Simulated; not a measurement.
**Structure relaxation of RbNb**

The calculation used DFT PBE, scalar-relativistic, plane waves, PAW.

RbNb was placed on the sites of a reported PdO cell (P4_2/mmc, No. 131), with Rb in place of Pd, Nb in place of O, at a guessed volume.

Input of the last, converged step (default PAW datasets):

```yaml
crystal:
  lattice:
    - [2.9114338933, 0.0, 0.0]
    - [0.0, 2.9114338933, 0.0]
    - [0.0, 0.0, 13.576874157]
  atoms:
    - { symbol: Rb, position: [0.5, 0.0, 0.0] }
    - { symbol: Rb, position: [0.0, 0.5, 0.5] }
    - { symbol: Nb, position: [0.0, 0.0, 0.25] }
    - { symbol: Nb, position: [0.0, 0.0, 0.75] }
basis:
  ecutwfc: 420
kpoints:
  mp_grid: { grid: [16, 16, 4] }
hamiltonian:
  xc: pbe
scf:
  occupations: { method: gaussian, width: 0.1 }
output:
  forces: true
  stress: true
  eigenvalues: true
  write_density: true
  write_potential: true
  elf: true
  volumetric_format: npy
relax:
  adjacent_minimum: "off"
  f_tol: 0.01
  max_steps: 80
  cell: { stress_tol: 0.05 }
```

Launched as:

```bash
dft run input.yaml --threads 1 --pin off --max-ram 2560MiB --backend cpu --events-out ev --progress --plain --runs-dir out
```

The run took 120 s on 1 thread of Intel(R) Xeon(R) Platinum 8259CL CPU @ 2.50GHz (Skylake/Cascade Lake) (shared host), peak memory 0.64 GiB.

End of the output:

```
SCF converged after 8 iterations
Free energy (F): -15632.518535 eV
Harris-Foulkes:  -15632.518535 eV  (|F-HF|=7.28e-12)
Internal energy: -15632.482023 eV  (E = F + TS)
E sigma→0 (E₀):  -15632.500279 eV
Entropy (-TS):   -0.036512 eV (-9.128 meV/atom)
Fermi energy:    9.999948 eV
--- Per-component energies (eV) ---
  E_band       = -436.489785
  E_kinetic    = 1169.795997
  E_local      = -3160.892670  (includes V_loc(G=0)·N_el)
  E_nonlocal   = 590.500148
  E_hartree    = 973.951430
  E_xc         = -608.194554
  E_vxc        = -694.487350  (∫ρ·V_xc dr)
  E_paw        = -11383.279193  (= ΣΔE_a)
  E_vpaw       = -289.308852  (= ΣTr[D̂ρ^β])
  E_aug_tail   = 0.000012  (compensation charges beyond the density's cutoff)
  E_ewald      = -3214.363193
  E_smearing   = -0.036512  (= −TS)
  E_closure    = 0.000000  (closes the sum)
  Σ components = -15632.518535   (vs F -15632.518535, Δ=0.00e0)
--- Forces (eV/Å), atoms counted from 1 ---
  atom   1  Rb     0.00000000     0.00000000     0.00000000
  atom   2  Rb     0.00000000     0.00000000     0.00000000
  atom   3  Nb     0.00000000     0.00000000     0.00000000
  atom   4  Nb     0.00000000     0.00000000     0.00000000
  max |Σ_I F_I| component: 4.93e-30 eV/Å
--- Stress (GPa, compression-positive) ---
       -0.013341       0.000000       0.000000
        0.000000      -0.013341       0.000000
        0.000000       0.000000      -0.015277
  P = ⅓ Tr σ = -0.0140 GPa (-0.140 kbar)
--- Relaxed structure (2 steps of the walk, 2 accepted, 1 SCFs on fresh bases) ---
  F+E_penalty+E_count = -15632.51853511 eV   max|allowed force component| = 4.619e-17 eV/Å   (the final SCF, on the basis selected at the relaxed cell)
  cell:  # Å, volume = 115.2582 Å³
    - [2.911759, 0.000000, 0.000000]
    - [0.000000, 2.911759, 0.000000]
    - [0.000000, 0.000000, 13.594432]
  atoms:
    - { symbol: Rb, position: [0.500000, 0.000000, 0.000000] }
    - { symbol: Rb, position: [0.000000, 0.500000, 0.5] }
    - { symbol: Nb, position: [0.000000, 0.000000, 0.25] }
    - { symbol: Nb, position: [0.000000, 0.000000, 0.75] }
```

Absolute energies hang on the potentials; compare differences alone.

The result has space group P4_2/mmc (No. 131). Rb is coordinated by 4 Rb at 2.91 Å; around Nb lie 4 Nb at 2.91 Å.

Against the elements it lies at 1.69 eV/atom. Formation energies are uncorrected and refer to the elements' standard structures at the same level.

The k mesh leaves about 4 meV/atom of noise in metals.

A structure relaxed within its symmetry needn't be a true minimum.